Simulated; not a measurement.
# ZrO2: the cost of one run

Program: an electronic-structure code. Level of theory: DFT PBE, scalar-relativistic, plane waves, PAW. These are calculated values, not measurements.

**1. The structure to begin with**

The structure is trigonal, space group R-3m (No. 166). The conventional cell has a = 3.293 Å, b = 3.293 Å, c = 13.505 Å, α = 90.00°, β = 90.00°, γ = 120.00°. Around Zr (site symmetry -3m) lie 6 O at 2.13 Å. Around O (site symmetry 3m) lie 3 Zr at 2.13 Å.

As a file:

```
Zr O
1.0
     1.64638    0.95054    4.50153
    -1.64638    0.95054    4.50153
     0.00000   -1.90108    4.50153
Zr O
1 2
Cartesian
  0.0000 0.0000 0.0000
  0.0000 0.0000 3.5504
  0.0000 0.0000 9.9542
```

It is the end of an earlier relaxation with the same method, from a database cell with other species swapped in; it is a trial structure. At a tolerance of 0.02 Å it has space group R-3m (No. 166); it has 14.09 Å³/atom, an uncorrected energy of -3.21 eV/atom over the elements.

**2. Bands, states and charges**

The input, input.yaml:

```yaml
crystal:
  lattice:
    - [1.6463803483, 0.9505381372, 4.5015250635]
    - [-1.6463803483, 0.9505381372, 4.5015250635]
    - [0.0, -1.9010762745, 4.5015250635]
  atoms:
    - { symbol: Zr, position: [0.0, 0.0, 0.0] }
    - { symbol: O, position: [0.2629047013, 0.2629047013, 0.2629047013] }
    - { symbol: O, position: [0.7370952987, 0.7370952987, 0.7370952987] }
basis:
  ecutwfc: 420
kpoints:
  mp_grid: { grid: [12, 12, 12] }
  band_path:
    path:
      - [[0.0, 0.0, 0.0], [0.5, 0.5, 0.5], [0.80360788, 0.19639212, 0.5]]
      - [[0.5, -0.19639212, 0.19639212], [0.5, 0.0, 0.0], [0.0, 0.0, 0.0], [0.34819606, -0.34819606, 0.0]]
      - [[0.65180394, 0.0, 0.34819606], [0.5, 0.0, 0.5], [0.0, 0.0, 0.0]]
    npoints: 14
hamiltonian:
  xc: pbe
scf:
  occupations: { method: gaussian, width: 0.02 }
  n_extra_bands: 7
output:
  forces: true
  stress: true
  eigenvalues: true
  populations: true
  dos: { projected: true, de: 0.02, nscf_kmesh: { grid: [18, 18, 18] } }
  bader: true
  write_density: true
  write_potential: true
  elf: true
  volumetric_format: npy
```

The run is started by

```bash
dft run input.yaml --threads 1 --pin off --max-ram 2560MiB --backend cpu --events-out ev --progress --plain --runs-dir out
```

Q: Estimate wall time and peak memory on 1 thread of Arm Neoverse V1, shared host.

About 45 s, with a peak of 0.51 GiB.
